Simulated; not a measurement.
Input

```yaml
crystal:
  lattice:
    - [0.0, 2.7838202856, 2.7838202856]
    - [2.7838202856, 0.0, 2.7838202856]
    - [2.7838202856, 2.7838202856, 0.0]
  atoms:
    - { symbol: Ti, position: [0.125, 0.125, 0.125] }
    - { symbol: Ti, position: [0.875, 0.875, 0.875] }
hamiltonian:
  xc: r2scan
  pseudopotentials:
    kind: paw
    paw:
      Ti: "pseudopotentials/Ti.paw"
basis:
  ecutwfc: 500
  fft_grid_basis: typed
kpoints:
  mp_grid: { grid: [5, 5, 5], shift: [0, 0, 0] }
magnetization:
  spin_polarized: false
scf:
  occupations: { method: fermi_dirac, width: 0.1 }
```

and its output:

```
Engine: dft, aarch64-unknown-linux-gnu
Pseudopotentials: kind: paw
Pseudopotential: Ti, paw, valence charge 12, recommended cutoff 500 eV (meta_gga) 
Functional definition: r2SCAN
  parameter k0 = 0.174
  parameter k1 = 0.065
  parameter a1 = 4.9479
  exchange = r2scan_x(k0 = k0, k1 = k1, a1 = a1)
  correlation = r2scan_c
Crystal: 2 atoms, lattice volume = 43.147 Å³
Basis set: ecut = 500 eV, 1067 PW (Γ), exchange–correlation on 120×120×120 points (64 copies of the dense FFT grid, shifted against one another)
Bands: 16, of which v1, the nominal top of the filled ones, is band 12 counted from 1 (11 counted from 0)
Symmetry: 48 space group operations
Space group: Fd-3m (ITA 227), of the structure as read, at distance tolerance 3.5e-5 Å
k-points: 10 of 125
Non-local potential: Ti, projectors of the file, l = 0: 3, l = 1: 2, l = 2: 3, l = 3: 1
PAW form: soft (Blöchl's): semilocal exchange-correlation on the pseudo side does not see the compensation charge
PAW frozen core: Ti, regenerated for the run's functional (the file was generated under x = pbe(κ = 0.804, μ = 0.2195149727645171), c = pbe(β = 0.06672455060314922))
PAW one-centre angular grid: Ti, 590 points (default); XC on 160 Gauss nodes
Initial density: superposition of atomic densities (neutral atoms: chi_scale 0, normalization atom), corrected by the library's trained network
Initial wavefunctions: pseudopotential atomic-orbital guess
Functional: x = r2scan, c = r2scan; τ floored in thin density (d = 2e-4 eV/Å³)
SCF iter   1: F=—  HF=-5003.557376 eV  |F-HF|=—  |Δ(HF+E_count)|=         —  Δρ=1.70e-2  dr2=1.10e-1  dr2_τ=2.57e-2  ethr=1.77e-3  ⟨swp⟩=4.1  Hψ=673  notcnv=0
SCF iter   2: F=—  HF=-5003.661548 eV  |F-HF|=—  |Δ(HF+E_count)|=   1.04e-1  Δρ=6.69e-3  dr2=1.01e-2  dr2_τ=1.46e-3  ethr=4.59e-4  ⟨swp⟩=2.7  Hψ=373  notcnv=0
SCF iter   3: F=—  HF=-5003.671975 eV  |F-HF|=—  |Δ(HF+E_count)|=   1.04e-2  Δρ=4.54e-3  dr2=5.33e-3  dr2_τ=3.00e-4  ethr=4.22e-5  ⟨swp⟩=2.3  Hψ=198  notcnv=0
SCF iter   4: F=—  HF=-5003.678219 eV  |F-HF|=—  |Δ(HF+E_count)|=   6.24e-3  Δρ=6.66e-4  dr2=1.55e-4  dr2_τ=3.62e-6  ethr=2.22e-5  ⟨swp⟩=2.0  Hψ=274  notcnv=0
SCF iter   5: F=—  HF=-5003.678299 eV  |F-HF|=—  |Δ(HF+E_count)|=   8.02e-5  Δρ=1.99e-4  dr2=3.19e-5  dr2_τ=6.85e-7  ethr=6.45e-7  ⟨swp⟩=2.2  Hψ=228  notcnv=0
SCF iter   6: F=—  HF=-5003.678308 eV  |F-HF|=—  |Δ(HF+E_count)|=   9.23e-6  Δρ=8.93e-5  dr2=1.82e-6  dr2_τ=8.03e-8  ethr=1.33e-7  ⟨swp⟩=2.0  Hψ=207  notcnv=0
SCF iter   7: F=—  HF=-5003.678316 eV  |F-HF|=—  |Δ(HF+E_count)|=   7.41e-6  Δρ=3.01e-5  dr2=3.33e-7  dr2_τ=5.06e-9  ethr=7.59e-9  ⟨swp⟩=2.0  Hψ=284  notcnv=0
SCF iter   8: F=-5003.678317 eV  HF=-5003.678317 eV  |F-HF|=2.37e-8  |Δ(HF+E_count)|=   8.64e-7  Δρ=6.83e-6  dr2=1.81e-8  dr2_τ=7.43e-10  ethr=4.17e-10  ⟨swp⟩=3.0  Hψ=354  notcnv=0
SCF 1 converged in 8 iterations: F = -5003.678317 eV  dr2 = 1.81e-8
SCF converged after 8 iterations
Free energy (F): -5003.678317 eV
Harris-Foulkes:  -5003.678317 eV  (|F-HF|=2.37e-8)
Internal energy: -5003.490837 eV  (E = F + TS)
E sigma→0 (E₀):  -5003.584577 eV
Entropy (-TS):   -0.187480 eV (-93.740 meV/atom)
Fermi energy:    10.021909 eV
--- Per-component energies (eV) ---
  E_band       = -415.271997
  E_kinetic    = 551.097617
  E_local      = -2163.680712  (includes V_loc(G=0)·N_el)
  E_nonlocal   = 25.119160
  E_hartree    = 893.225469
  E_xc         = -183.270860
  E_vxc        = -263.154126  (∫ρ·V_xc dr)
  E_paw        = -2119.276778  (= ΣΔE_a)
  E_vpaw       = -370.094126  (= ΣTr[D̂ρ^β])
  E_aug_tail   = 0.000189  (compensation charges beyond the density's cutoff)
  E_vtau       = 18.983072  (kinetic-family band-sum trace: ∫τ·v_τ [+ j·A + Jᵃ·Aᵃ] dr)
  E_ewald      = -2006.198008
  E_core_change = -0.506914  (= ΣΔE_core)
  E_smearing   = -0.187480  (= −TS)
  E_closure    = -0.000000  (closes the sum)
  Σ components = -5003.678317   (vs F -5003.678317, Δ=0.00e0)
```

Command:

```sh
dft run input.yaml --threads 4 --pin off --max-ram 8192MiB --backend cpu --events-out ev --progress --plain --runs-dir out
```

On 4 threads of Arm Neoverse N1 (shared host) this took about 1.1 s of wall time and 2.7 s of CPU time, with 0.36 GiB at the peak.
